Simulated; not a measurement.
# Property card for SnGe3

The calculation used an electronic-structure code, DFT PBE, scalar-relativistic, plane waves, PAW.

Settings: cutoff 420 eV, Γ-centred mesh 14×14×6 on the computed 4-atom cell, Gaussian smearing of 0.10 eV; no spin polarisation.

The structure is relaxed at this level of theory with its symmetry kept, and needn't be the ground state of this composition.

Space group P4/mmm (No. 123), tetragonal, a = 3.381 Å, c = 7.523 Å. Sn is surrounded by 8 Ge at 3.21 Å, 4 Sn at 3.38 Å and 2 Ge at 3.76 Å; Ge on a site of symmetry 4mm has 4 Ge at 2.89 Å, 4 Sn at 3.21 Å and 5 Ge at 3.23–3.38 Å; around Ge on a site of symmetry 4/mmm lie 8 Ge at 2.89 Å, 4 Ge at 3.38 Å and 2 Sn at 3.76 Å.

| Item | Value |
| --- | --- |
| Volume per atom | 21.49 Å³ |
| Formation energy from the elements' standard states (uncorrected) | +0.265 eV/atom |
| Kohn–Sham band gap | none (metal) |
| Density of states at the Fermi level | 2.1 states/eV per cell |
| Orbital (Löwdin) character within 0.5 eV of the Fermi level | Ge 4p 62 %, Sn 5p 21 %, Ge 4s 10 % |
| Bader charge by site (e) | Sn (1 in the cell) 0.19, Ge (2 in the cell) -0.08, Ge (1 in the cell) -0.04 |

Another cell of SnGe3 relaxed alike, in I4/mmm, lies 35 meV/atom lower, so this cell isn't the stable form at this level.

The cell was found from a structure generator's guess, not taken from experiment. Löwdin shares on free-atom orbitals overweight diffuse shells.

Wall time of the runs with 4 atoms in the input, where recorded: PBE single point, 3 min; PBE cell relaxation (2 runs), 9.9 to 12 min each. They ran on one thread of Intel Xeon at 2.5 GHz (Skylake/Cascade Lake). The times give a sense of scale, and aren't a controlled comparison. The hosts were shared with other jobs. The program was a development build.
